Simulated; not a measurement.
# Random diamond-structure alloy of Si and Ge (64 atoms) under strain

Aim: relax random diamond-structure alloy of Si and Ge (64 atoms), then change its volume and shape to read moduli from the stress.

Calculated with an electronic-structure code; Kohn-Sham DFT, PBE, PAW (set soft_2), plane waves.

## (1) The structure

The cell holds 64 atoms: 33 Si and 31 Ge. Its edges and angles: a = 11.082 Å, b = 11.082 Å, c = 11.082 Å, α = 90.0°, β = 90.0°, γ = 90.0°. It derives from Si (diamond-structure) and Ge, repeated 2×2×2. Diamond-structure Si, 2 x 2 x 2 conventional cells, 31 of 64 Si sites given to Ge at random (x = 0.484), lattice by Vegard's rule (a = 5.541 Å); minimised with a classical potential.

What the set-up can't give: The Brillouin zone is sampled at Γ only.

## (2) Single point at the start

The forces at the start show how far the geometry lies from a minimum of this functional.

The input, input.yaml:

```yaml
crystal:
  lattice:
    - [11.082, 0.0, 0.0]
    - [0.0, 11.082, 0.0]
    - [0.0, 0.0, 11.082]
  atoms:
    - { symbol: Si, position: [0.99986, 0.00077, 0.00114] }
    - { symbol: Si, position: [0.12467, 0.12414, 0.12452] }
    - { symbol: Si, position: [0.00099, 0.24667, 0.2473] }
    - { symbol: Ge, position: [0.12489, 0.3697, 0.37452] }
    - { symbol: Si, position: [0.2486, 0.00279, 0.25047] }
    - { symbol: Si, position: [0.37333, 0.12268, 0.3763] }
    - { symbol: Si, position: [0.24792, 0.25008, 0.00258] }
    - { symbol: Si, position: [0.37433, 0.37226, 0.12411] }
    - { symbol: Ge, position: [0.00275, 0.00123, 0.49943] }
    - { symbol: Si, position: [0.12609, 0.12637, 0.62441] }
    - { symbol: Ge, position: [0.9995, 0.24914, 0.75061] }
    - { symbol: Si, position: [0.12756, 0.37308, 0.87517] }
    - { symbol: Ge, position: [0.24863, 0.99862, 0.74895] }
    - { symbol: Ge, position: [0.37408, 0.12431, 0.87846] }
    - { symbol: Si, position: [0.25019, 0.24542, 0.49972] }
    - { symbol: Ge, position: [0.37199, 0.37383, 0.62461] }
    - { symbol: Ge, position: [0.00052, 0.49784, 0.99823] }
    - { symbol: Ge, position: [0.1261, 0.62714, 0.12278] }
    - { symbol: Ge, position: [0.99975, 0.75448, 0.24911] }
    - { symbol: Si, position: [0.12849, 0.87665, 0.37449] }
    - { symbol: Ge, position: [0.25137, 0.49834, 0.24883] }
    - { symbol: Ge, position: [0.3753, 0.62709, 0.37622] }
    - { symbol: Si, position: [0.24855, 0.75349, 0.99813] }
    - { symbol: Ge, position: [0.37345, 0.87782, 0.12353] }
    - { symbol: Ge, position: [0.99828, 0.49744, 0.50123] }
    - { symbol: Ge, position: [0.12773, 0.62565, 0.62536] }
    - { symbol: Ge, position: [0.00114, 0.75214, 0.75278] }
    - { symbol: Si, position: [0.12395, 0.87723, 0.87864] }
    - { symbol: Si, position: [0.24865, 0.49799, 0.7518] }
    - { symbol: Ge, position: [0.37269, 0.62604, 0.8751] }
    - { symbol: Si, position: [0.25059, 0.75373, 0.49964] }
    - { symbol: Si, position: [0.37564, 0.87598, 0.62169] }
    - { symbol: Si, position: [0.50168, 0.99856, 0.99869] }
    - { symbol: Ge, position: [0.62656, 0.12267, 0.12376] }
    - { symbol: Ge, position: [0.49902, 0.24935, 0.25185] }
    - { symbol: Si, position: [0.62739, 0.37468, 0.37471] }
    - { symbol: Si, position: [0.75006, 0.99739, 0.24962] }
    - { symbol: Ge, position: [0.87365, 0.1259, 0.37284] }
    - { symbol: Si, position: [0.7525, 0.24661, 0.99849] }
    - { symbol: Ge, position: [0.87372, 0.37204, 0.12583] }
    - { symbol: Si, position: [0.49845, 0.99898, 0.49754] }
    - { symbol: Ge, position: [0.6265, 0.12269, 0.62276] }
    - { symbol: Ge, position: [0.50019, 0.24898, 0.75026] }
    - { symbol: Ge, position: [0.62882, 0.3747, 0.87529] }
    - { symbol: Si, position: [0.75001, 0.00089, 0.75421] }
    - { symbol: Si, position: [0.87546, 0.12252, 0.87687] }
    - { symbol: Si, position: [0.75016, 0.2522, 0.49916] }
    - { symbol: Si, position: [0.87159, 0.37385, 0.62601] }
    - { symbol: Ge, position: [0.50087, 0.50025, 0.00313] }
    - { symbol: Si, position: [0.62837, 0.62595, 0.12562] }
    - { symbol: Ge, position: [0.50298, 0.75191, 0.24919] }
    - { symbol: Si, position: [0.62453, 0.87892, 0.37464] }
    - { symbol: Si, position: [0.74717, 0.49861, 0.24885] }
    - { symbol: Ge, position: [0.87251, 0.62424, 0.37303] }
    - { symbol: Si, position: [0.74832, 0.75261, 0.00196] }
    - { symbol: Si, position: [0.87337, 0.87787, 0.12287] }
    - { symbol: Ge, position: [0.5029, 0.49956, 0.50067] }
    - { symbol: Si, position: [0.6261, 0.6241, 0.62689] }
    - { symbol: Ge, position: [0.50167, 0.75259, 0.74878] }
    - { symbol: Si, position: [0.62669, 0.87664, 0.87673] }
    - { symbol: Si, position: [0.74993, 0.50009, 0.74725] }
    - { symbol: Ge, position: [0.87113, 0.6255, 0.87535] }
    - { symbol: Ge, position: [0.74636, 0.75136, 0.50028] }
    - { symbol: Ge, position: [0.87379, 0.87766, 0.627] }
kpoints:
  mp_grid: { grid: [1, 1, 1] }
hamiltonian:
  xc: pbe
scf:
  occupations: { method: fermi_dirac, width: 0.025 }
output:
  forces: true
```

Started as:

```bash
$ dft run input.yaml --threads 4 --pin off --max-ram 8192MiB --backend cpu --events-out ev --progress --plain --runs-dir out
```

Numbers of over 12 decimals in the logs are rounded to 6 here.

Output:

```text
[...]
Pseudopotentials: kind: paw
Pseudopotential: Si, paw, valence charge 4, recommended cutoff 420 eV (normal), Si.paw
Pseudopotential: Ge, paw, valence charge 14, recommended cutoff 420 eV (normal), Ge.paw
[...]
Crystal: 64 atoms, lattice volume = 1360.988 Å³
Basis set: ecut = 420 eV, 26745 PW (Γ), exchange–correlation on 150×150×150 points (8 copies of the dense FFT grid, shifted against one another)
Bands: 347, of which v1, the nominal top of the filled ones, is band 283 counted from 1 (282 counted from 0)
Symmetry: 1 space group operations
Space group: P1 (ITA 1), of the structure as read, at distance tolerance 1.1e-4 Å
k-points: 1
[...]
Initial density: superposition of atomic densities (neutral atoms: chi_scale 0, normalization atom), corrected by the library's trained network
Initial wavefunctions: pseudopotential atomic-orbital guess
[...]
SCF iter   1: F=—  HF=-154117.124025 eV  |F-HF|=—  |Δ(HF+E_count)|=         —  Δρ=2.32e-3  dr2=1.25e-1  ethr=1.77e-3  ⟨swp⟩=6.0  Hψ=1227  notcnv=0  defer=29
preconditioner: auto → Resta (q_TF=auto, 2.357 Å⁻¹)  ε∞=5.0  [insulator: Δε(μ)=0.438 eV  Ē_g=8.077 eV  σ=0.025 eV  W_gap=1.00  n_scr=304 (ndim 8)  ℏωp=16.1 eV  f_vac=0.003  D(μ)=0.04/eV (n_scr^D=0)  ε∞_Penn≈5.0]
SCF iter   2: F=—  HF=-154117.091858 eV  |F-HF|=—  |Δ(HF+E_count)|=   3.22e-2  Δρ=1.34e-3  dr2=3.73e-2  ethr=2.21e-5  ⟨swp⟩=2.0  Hψ=699  notcnv=0  defer=42
SCF iter   3: F=—  HF=-154117.090446 eV  |F-HF|=—  |Δ(HF+E_count)|=   1.41e-3  Δρ=7.45e-4  dr2=8.63e-3  ethr=6.58e-6  ⟨swp⟩=2.0  Hψ=582  notcnv=0  defer=23
automatic band count: iteration 3 solves 328 bands in place of 347: the levels show a gap, and the empty bands left out lie too high to hold charge; the band table lists the bands solved (type scf.n_extra_bands for more)
SCF iter   4: F=—  HF=-154117.085069 eV  |F-HF|=—  |Δ(HF+E_count)|=   5.38e-3  Δρ=2.01e-4  dr2=8.36e-4  ethr=1.52e-6  ⟨swp⟩=2.0  Hψ=582  notcnv=0  defer=23
SCF iter   5: F=—  HF=-154117.085618 eV  |F-HF|=—  |Δ(HF+E_count)|=   5.49e-4  Δρ=6.78e-5  dr2=6.58e-5  ethr=1.48e-7  ⟨swp⟩=2.0  Hψ=583  notcnv=0  defer=23
SCF iter   6: F=—  HF=-154117.085087 eV  |F-HF|=—  |Δ(HF+E_count)|=   5.31e-4  Δρ=1.45e-5  dr2=2.66e-6  ethr=1.16e-8  ⟨swp⟩=2.0  Hψ=428  notcnv=0  defer=23
SCF iter   7: F=—  HF=-154117.085091 eV  |F-HF|=—  |Δ(HF+E_count)|=   4.33e-6  Δρ=4.76e-6  dr2=2.63e-7  ethr=4.71e-10  ⟨swp⟩=2.0  Hψ=583  notcnv=0  defer=23
SCF iter   8: F=-154117.085091 eV  HF=-154117.085091 eV  |F-HF|=2.62e-8  |Δ(HF+E_count)|=   1.69e-7  Δρ=1.62e-6  dr2=3.49e-8  ethr=1.77e-11  ⟨swp⟩=4.0  Hψ=1026  notcnv=0
SCF 1 converged in 8 iterations: F = -154117.085091 eV  dr2 = 3.49e-8
[...]
SCF converged after 8 iterations
Free energy (F): -154117.085091 eV
Harris-Foulkes:  -154117.085091 eV  (|F-HF|=2.62e-8)
Internal energy: -154117.084797 eV  (E = F + TS)
E sigma→0 (E₀):  -154117.084944 eV
Entropy (-TS):   -0.000294 eV (-0.005 meV/atom)
Fermi energy:    7.728728 eV
--- Per-component energies (eV) ---
[...]
Σ components = -154117.085091   (vs F -154117.085091, Δ=0.00e0)
--- Forces (eV/Å), atoms counted from 1 ---
  atom   1  Si    -0.01887212    -0.02368198    -0.00741125
  atom   2  Si    -0.04963252     0.06894362     0.06227973
  atom   3  Si     0.00985526    -0.02649214    -0.02654625
  atom   4  Ge     0.02129887    -0.16832780    -0.01603324
[...]
atom  64  Ge    -0.05347858     0.05425207     0.08643260
  max |Σ_I F_I| component: 8.44e-6 eV/Å
```

Elapsed: 11 s, on 4 threads of Arm Neoverse V1, shared host; peak memory 1.6 GiB.

The r.m.s. force at the start is 0.057 eV/Å.

## (3) Cell and atoms relaxed

The cell is relaxed with the atoms, since the starting lattice needn't suit this functional.

The input, input.yaml:

```yaml
crystal:
  lattice:
    - [11.082, 0.0, 0.0]
    - [0.0, 11.082, 0.0]
    - [0.0, 0.0, 11.082]
  atoms:
    [... the 64 atom lines of step 2 ...]
kpoints:
  mp_grid: { grid: [1, 1, 1] }
hamiltonian:
  xc: pbe
scf:
  occupations: { method: fermi_dirac, width: 0.025 }
output:
  forces: true
relax:
  f_tol: 0.05
  max_steps: 150
  cell: {}
```

Output:

```text
[...]
Crystal: 64 atoms, lattice volume = 1360.988 Å³
Basis set: ecut = 420 eV, 26745 PW (Γ), exchange–correlation on 150×150×150 points (8 copies of the dense FFT grid, shifted against one another)
Bands: 347, of which v1, the nominal top of the filled ones, is band 283 counted from 1 (282 counted from 0)
Symmetry: 1 space group operations
[...]
k-points: 1
[...]
SCF iter   1: F=—  HF=-154117.124026 eV  |F-HF|=—  |Δ(HF+E_count)|=         —  Δρ=2.32e-3  dr2=1.25e-1  ethr=1.77e-3  ⟨swp⟩=6.0  Hψ=1227  notcnv=0  defer=29
[...]
SCF iter   7: F=—  HF=-154117.085091 eV  |F-HF|=—  |Δ(HF+E_count)|=   4.36e-6  Δρ=4.88e-6  dr2=2.79e-7  ethr=4.44e-10  ⟨swp⟩=2.0  Hψ=583  notcnv=0  defer=42
SCF iter   8: F=-154117.085091 eV  HF=-154117.085091 eV  |F-HF|=3.84e-8  |Δ(HF+E_count)|=   1.26e-7  Δρ=1.54e-6  dr2=3.32e-8  ethr=1.77e-11  ⟨swp⟩=4.0  Hψ=1044  notcnv=0
SCF 1 converged in 8 iterations: F = -154117.085091 eV  dr2 = 3.32e-8
[...]
relax step   1: F+E_penalty+E_count = -154117.08509136 eV  Δ(F+E_penalty+E_count) = +0.000e0 eV  max|allowed force component| = 1.683e-1 eV/Å  Δτ_max = 0.0000 Å  P = +2.899 GPa  Ω = 1360.988 Å³  (8 SCF iters, dr2 threshold 1.00e-7 eV, accepted)
[...]
relax step   2: F+E_penalty+E_count = -154117.52199089 eV  Δ(F+E_penalty+E_count) = -4.369e-1 eV  max|allowed force component| = 4.162e-2 eV/Å  Δτ_max = 0.0246 Å  P = +0.252 GPa  Ω = 1404.738 Å³  energy of the carried Pulay correction = -6.049e-3 eV  (6 SCF iters, dr2 threshold 6.40e-6 eV, accepted)
[...]
relax step   3: F+E_penalty+E_count = -154117.52623852 eV  Δ(F+E_penalty+E_count) = -4.248e-3 eV  max|allowed force component| = 1.692e-2 eV/Å  Δτ_max = 0.0063 Å  P = +0.002 GPa  Ω = 1409.335 Å³  energy of the carried Pulay correction = -6.674e-3 eV  (6 SCF iters, dr2 threshold 2.25e-7 eV, accepted)
[...]
relax step   4: F+E_penalty+E_count = -154117.52727930 eV  Δ(F+E_penalty+E_count) = -1.041e-3 eV  max|allowed force component| = 1.453e-3 eV/Å  Δτ_max = 0.0024 Å  P = +0.000 GPa  Ω = 1409.357 Å³  energy of the carried Pulay correction = -6.677e-3 eV  (6 SCF iters, dr2 threshold 2.20e-8 eV, accepted)
[...]
relax step   5: F+E_penalty+E_count = -154117.53431387 eV  Δ(F+E_penalty+E_count) = -7.035e-3 eV  max|allowed force component| = 1.433e-3 eV/Å  Δτ_max = 0.0000 Å  P = +0.006 GPa  Ω = 1409.357 Å³  stress off target by 7.94e-3 GPa  SCF on the basis re-selected at this cell (its energy is not comparable with the rows above)  (8 SCF iters)
basis re-selected at this cell: Δ(F+E_penalty+E_count) = -7.035e-3 eV, ΔP = +0.006 GPa vs the last step (what re-selecting the basis moved, of the pressure what is left beyond the Pulay correction that the steps carried, after the strain that the cell walked since its last selection, [...]
SCF converged after 8 iterations
Free energy (F): -154117.534314 eV
[...]
Internal energy: -154117.533787 eV  (E = F + TS)
E sigma→0 (E₀):  -154117.534050 eV
Entropy (-TS):   -0.000527 eV (-0.008 meV/atom)
Fermi energy:    7.300209 eV
[...]
Σ components = -154117.534314   (vs F -154117.534314, Δ=0.00e0)
--- Forces (eV/Å), atoms counted from 1 ---
  atom   1  Si     0.00008261     0.00023616    -0.00012451
  atom   2  Si    -0.00038674     0.00019674     0.00024862
  atom   3  Si     0.00081145     0.00003778    -0.00004799
  atom   4  Ge     0.00067205     0.00018105    -0.00012284
[...]
atom  64  Ge    -0.00025770    -0.00002449     0.00062756
  max |Σ_I F_I| component: 2.64e-7 eV/Å
--- Stress (GPa, compression-positive) ---
        0.007533       0.000385       0.000936
        0.000385       0.005854      -0.000248
        0.000936      -0.000248       0.005558
  P = ⅓ Tr σ = 0.0063 GPa (0.063 kbar)
--- Relaxed structure (4 steps of the walk, 4 accepted, 1 SCFs on fresh bases) ---
  F+E_penalty+E_count = -154117.53431387 eV   max|allowed force component| = 1.433e-3 eV/Å   (the final SCF, on the basis selected at the relaxed cell)
  cell:  # Å, volume = 1409.3571 Å³
    - [11.207116, -0.000272801, 0.00106417]
    - [-0.000272801, 11.213353, 0.0030924]
    - [0.00106417, 0.0030924, 11.214805]
  atoms:
    - { symbol: Si, position: [0.999286, 0.000747578, 0.0015213] }
    - { symbol: Si, position: [0.124022, 0.124559, 0.124936] }
    - { symbol: Si, position: [0.00074698, 0.246179, 0.247038] }
    - { symbol: Ge, position: [0.125035, 0.367826, 0.374307] }
[...]
- { symbol: Ge, position: [0.873923, 0.878295, 0.628271] }
```

The job ended after 54 s (4 threads; peak memory 1.6 GiB).

The relaxation converged after 4 steps, with a largest force component of 0.0014 eV/Å.

(Part 1 of 3 ends here.)

[Logs are printed without paths, hosts, clocks, repeated set-up lines and the standing remarks that a program may print on its own settings, such as how far it seeks lower states.]

[Hosts, paths, dates, database ids (printed as entryN), source tags and the programs' standing remarks are cut or masked in the printed files.]
